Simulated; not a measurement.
YN (honeycomb monolayer), relaxed with r2SCAN. In-plane lattice: a = 3.795 Å, b = 3.795 Å, γ = 120.0°; thickness between the outer nuclei 0.00 Å. Y has 3 N at 2.19 Å; N has 3 Y at 2.19 Å.

The questions ask for values computed with a PAW code on this geometry. Simulation only: non-magnetic, and no claim that this is the phase found in nature.

Task: Is there a gap with PBE, and of what kind?

Result: PBE gives an indirect gap of 0.80 eV, from M–K (0.80 of the way from M) to Γ; the least direct gap is 1.72 eV at Γ.

Task: How does the gap change from PBE to LDA (12×12×1)?

Result: The LDA gap is indirect, 0.78 eV (M–K (0.75 of the way from M) to Γ), below the direct gap of 1.70 eV at Γ. The gap differs by -0.02 eV from PBE's.

Task: How does the gap change from PBE to PBE+SOC (12×12×1)?

Result: PBE+SOC gives an indirect gap of 0.73 eV, from K to Γ; the least direct gap is 1.72 eV at Γ. The gap differs by -0.07 eV from PBE's.

Task: What does HSE06+SOC give for the gap (6×6×1 mesh)?

Result: With HSE06+SOC the valence top lies at K and the conduction bottom at Γ, 1.75 eV higher; the smallest vertical gap, at Γ, is 2.59 eV. Spin-orbit coupling itself accounts for -0.07 eV. The gap differs by +0.95 eV from PBE's.

Task: What does PBE0 give for the gap (6×6×1 mesh)?

Result: With PBE0 the valence top lies at M–K (0.75 of the way from M) and the conduction bottom at Γ, 2.55 eV higher; the smallest vertical gap, at Γ, is 3.32 eV. The gap differs by +1.75 eV from PBE's.

Task: What do these levels agree on?

Result: r2SCAN covers 33 % of the step from PBE to HSE06. Spin-orbit coupling moves the least or the direct gap by up to 0.07 eV, so it is at the margin where a tenth of an eV counts. Among these functionals the gap stays indirect.

Only the levels marked +SOC include spin-orbit coupling.

Where an edge lies off the special points, it is a point of the mesh or the k point where a search put PBE's edge or least direct gap, reused for the other functionals, whose own edges may lie a little apart; PBE's own value is read along its path and can be a few hundredths of an eV high.

The meshes of the hybrids are coarse, so their gaps aren't converged to the digits shown.

Set aside, since their points miss a band edge that the other levels read or their mesh is too coarse: LC-ωPBE.

Run times: 10 timed runs behind this (inputs of 2 atoms) took 4.1 to 46 s of wall time each (median 22 s), on 2 threads of AMD EPYC 7R13 (Zen 3), plus one NVIDIA H100 GPU for 7 of the runs. For example: LDA single point, 4.1 s on 2 threads; PBE band structure, 5.5 s on 2 threads; r2SCAN single point, 9.2 s on 2 threads; PBE0 single point, 29 s on one NVIDIA H100 GPU, with 2 threads; HSE06 single point, 32 s on one NVIDIA H100 GPU, with 2 threads; PBE relaxation, 39 s on one NVIDIA H100 GPU, with 2 threads. The times give a sense of scale, and aren't a controlled comparison. The hosts were shared with other jobs. The program was a development build.
